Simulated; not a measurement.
**LuSi2Rh2: reading a single point**

```xyz
5
Lattice="-0.0055 4.0367 -0.0191 4.0124 -0.0055 -0.0073 2.0124 2.0391 -4.9683" Properties=species:S:1:pos:R:3 pbc="T T T"
Rh    2.0126    3.9616   -2.3778
Rh    4.0495    1.8572   -2.3754
Lu    2.2547    5.9591   -4.8865
Si    1.7897    2.0602   -1.4344
Si    4.1079    4.0386   -3.4096
```

The numbers come from plane-wave PAW DFT: LDA, with U = 3.75 eV and J = 0.98 eV on Rh d (all-electron-ortho-atomic projectors), non-collinear spin, 420 eV, 5×5×4 (shifted by 0.5, 0.5, 0.5 steps) k points, fermi-dirac occupations (width 0.0193 eV). Nothing was relaxed.

The state carries no moments; the state need not be the lowest.

- Electronic structure: It is a metal, with about 2.7 states/eV a cell as the mean within 0.25 eV of the Fermi level, mostly Rh d (39 %), Lu d (28 %) and Si p (22 %).
- Forces: The largest is on Si4: 7.63 eV/Å, components (5.24, -1.58, 5.31). It makes 155° with the line to a nearest neighbour, Rh2 at 2.00 Å, pointing away from it.
- Stress: The pressure is 13.5 GPa (compression positive), so with the atoms held at these fractions the cell would first expand; the forces are large, so a full relaxation may end otherwise. The principal stresses 1.3, 13.5, 25.9 GPa differ, so its shape would change too.

Origin: a strained cell with displaced atoms, so it need not be a known compound. Caveats: the k mesh is coarse if the cell is a metal; atoms or cell far from equilibrium.

Run time: the run behind this (5 atoms in its input) took 6 min of wall time on 2 threads (processor not recorded). The program was a development build.
